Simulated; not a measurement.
# Equation of state of manganese, dhcp

Computed with DFT, LDA (PW92), plane waves (420 eV) with PAW, scalar-relativistic. The PAW files were generated under PBE, with cores re-solved for the functional.

The cell is scaled uniformly from the relaxed one, with fractional coordinates and shape fixed. Energies are extrapolated to zero smearing, pressures are those at the given smearing. Magnetic state: spin not included.

| V (Å³/atom) | E − E₀ (meV/atom) | P (GPa) |
| --- | --- | --- |
| 8.847 | 183.2 | 55.58 |
| 9.249 | 74.3 | 32.93 |
| 9.651 | 16.5 | 14.68 |
| 10.053 | 0.0 | -0.06 |
| 10.455 | 16.8 | -11.94 |
| 10.858 | 60.5 | -21.51 |
| 11.260 | 125.8 | -29.19 |

Fit a third-order Birch-Murnaghan equation.

V₀ = 10.04 Å³/atom, B₀ = 332 GPa, B₀′ = 4.3.

Cost: 7 timed runs behind this (inputs of 4 atoms) took 7 to 11 s of wall time each (median 7.6 s), on 2 threads of Arm Neoverse N1. The hosts were shared, so the times are rough. The program was a development build.
